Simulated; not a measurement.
P2O5: the change of pressure and energy above lowest point with volume per atom

Results calculated with a development build, not measured. Equation of state of a cubic crystal from periodic Kohn-Sham density functional theory without spin; pressure corrected for the finite basis.

Cell of the first row (space group Pn-3m, No. 224):
```
cell vectors (Å)
   4.9693     0.0000     0.0000
   0.0000     4.9693     0.0000
   0.0000     0.0000     4.9693
atoms (fractions of the cell vectors)
P   0.00000  0.00000  0.00000
P   0.50000  0.50000  0.00000
P   0.50000  0.00000  0.50000
P   0.00000  0.50000  0.50000
O   0.50000  0.00000  0.00000
O   0.00000  0.50000  0.00000
O   0.00000  0.00000  0.50000
O   0.50000  0.50000  0.50000
O   0.75000  0.75000  0.25000
O   0.75000  0.25000  0.75000
O   0.25000  0.75000  0.75000
O   0.75000  0.25000  0.25000
O   0.25000  0.75000  0.25000
O   0.25000  0.25000  0.75000
```

Settings of every row: formula P2O5; structure type cubic X2O5; functional PBE; spin treatment none; k mesh 11x11x11; occupation method fermi-dirac; occupation width 0.061225619 eV; wave cutoff 700 eV; datasets hard PAW; density cutoff ratio 4.

Limits: a cubic model structure, not a phase known at ambient conditions; modest k-mesh, values are not fully converged in k.

```csv
row,volume per atom (Å³),pressure (GPa),energy above lowest point (meV/atom)
1,8.765,?,?
2,8.951,6.168,6.8
3,9.138,2.868,1.57
4,9.325,-0.119,0
5,9.511,-2.825,1.74
6,9.697,-5.278,6.48
7,9.884,-7.5,13.94
```

Question: what pressure and energy above lowest point should row 1 give?

Worked fit of pressure. Take u = (V_r/V)^(2/3) − 1 with V_r = 9.418 Å³ an atom, which is twice the finite (Eulerian) strain; such expansions in the strain, on which the Birch-Murnaghan equation of state is built, carry the rest volume and the bulk modulus. The shown rows have u = 0.03449, 0.02032, 0.00664, -0.00653, -0.01927, -0.03168. Least squares give pressure = −1.507 + 205.175 × u + 503.11 × u² GPa; a straight line predicts inner rows, each left out in turn, worse (root mean square 0.21 against 0.0043 GPa). The rows lie off it by 0.000, -0.002, 0.003, 0.000, -0.004, 0.002. The pressure vanishes at u = 0.0072, or V = 9.317 Å³ an atom, and there the bulk modulus at fixed shape and fractions is B = −V dP/dV = (2/3)(1 + u) dP/du = 143 GPa. The withheld row has u = 0.04907, so the fit gives −1.507 + 205.175 × (0.04907) + 503.11 × (0.04907)² = 9.772 GPa.

The calculation gave 9.817 GPa. The fit lies 0.045 GPa (0.26 % of the column's range) below it; its largest miss of a shown row is 0.004 GPa. This row lies beyond the range of the fit.

Worked fit of energy above lowest point. Take u = (V_r/V)^(2/3) − 1 with V_r = 9.418 Å³ an atom, which is twice the finite (Eulerian) strain; such expansions in the strain, on which the Birch-Murnaghan equation of state is built, carry the rest volume and the bulk modulus. The shown rows have u = 0.03449, 0.02032, 0.00664, -0.00653, -0.01927, -0.03168. Least squares give energy above lowest point = 0.484 − 133.69 × u + 9188.6 × u² meV/atom; a straight line predicts inner rows, each left out in turn, worse (root mean square 3.9 against 0.011 meV/atom). The rows lie off it by 0.00, 0.01, 0.00, -0.01, 0.01, 0.00. Its lowest point lies at u = 0.0073, or V = 9.316 Å³ an atom, and the curvature there gives the bulk modulus at fixed shape and fractions, B = (4/9)(1 + u)² E″(u)/V = 143 GPa. The withheld row has u = 0.04907, so the fit gives 0.484 − 133.69 × (0.04907) + 9188.6 × (0.04907)² = 16.05 meV/atom.

The calculation gave 16.07 meV/atom. The fit lies 0.02 meV/atom (0.12 % of the column's range) below it; its largest miss of a shown row is 0.01 meV/atom. This row lies beyond the range of the fit.
